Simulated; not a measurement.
# Is this Zn5Se3S2 stable against decomposition?

Computed with DFT PBE, scalar-relativistic, plane waves, PAW. All cells share a 420 eV cutoff and Γ-centred k meshes spaced at most about 0.3 Å⁻¹ (2π included). No spin polarisation.

Formation energies are uncorrected and refer to the elements' standard structures at the same level.

Temperature and zero-point effects are left out. The reference forms of S and Se are held partly by dispersion forces, which this level lacks.

The competitors are the elements and 6 reference phases of this chemical system (from databases or known types: Zn2SeS, ZnS, ZnS2, ZnS3, ZnSe, ZnSe2), relaxed at the same level; other known phases may be missing.

The candidate was reached from: Se and S ordered on zinc blende sites.

```
Zn Se S
1.0
    -1.98548    1.98548   14.03701
     1.98548   -1.98548   14.03701
     1.98548    1.98548  -14.03701
Zn Se S
5 3 2
Direct
  0.25000 0.75000 0.50000
  0.85422 0.35422 0.50000
  0.44797 0.94797 0.50000
  0.05203 0.55203 0.50000
  0.64578 0.14578 0.50000
  0.19790 0.19790 0.00000
  0.80210 0.80210 0.00000
  0.00000 0.00000 0.00000
  0.59891 0.59891 0.00000
  0.40109 0.40109 0.00000
```

Problem. Where does it stand against these competitors?

Solution. Not stable. Its formation energy is -0.748 eV/atom. The lowest competing mixture at this composition is this:

| phase | space group | source | share of atoms | ΔE_f (eV/atom) |
| --- | --- | --- | --- | --- |
| ZnS | F-43m (No. 216) | COD | 0.4000 | -0.822 |
| ZnSe | F-43m (No. 216) | Materials Project | 0.6000 | -0.713 |

The mixture lies at -0.757 eV/atom, and the candidate lies 9 meV/atom above it. The candidate matches no cell in the subsets of the Crystallography Open Database and the Materials Project at hand. Such a margin is small enough for a metastable phase. Whether it is a true minimum wasn't tested by phonons.
